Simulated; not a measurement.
Ribbons are cut from the relaxed SnO2 monolayer (P-3m1, bond 2.12 Å, gap on the mesh 2.61 eV); N counts dimer lines (armchair) or zigzag chains, and the edge energy is per length, the mean of both edges over the sheet.

Method: DFT PBE, scalar-relativistic, plane waves, PAW.

Cutoff 420 eV, Gaussian smearing of 0.05 eV, energies at zero smearing, symmetry of each start kept, collinear spin where a moment is listed.

| start | atoms | k mesh | edge energy (eV/Å) | period (Å) | gap on the mesh (eV) | size of the moment (μB per cell) |
| --- | --- | --- | --- | --- | --- | --- |
| zigzag, N = 5, edge spins started parallel | 15 | 1×1×17 | 0.276 | 3.168 | 2.29 | 0.00 |
| armchair, N = 6 | 18 | 1×1×6 | 0.387 | 5.576 | 2.14 | - |

A dash: not computed, or not clear enough to read.

The gap is read on a mesh, which can miss the band edges, so it can be too wide.

Edges run without spin may have a lower magnetic state.

Time and hardware: 3 timed runs behind this (PBE cell relaxation; inputs of 3 to 18 atoms) took 3.1 s to 6 min of wall time each, on 4 threads of Intel Xeon 6975P-C (Granite Rapids) or Intel Xeon Platinum 8259CL (Skylake/Cascade Lake). The hosts were shared with other jobs. The program was a development build.
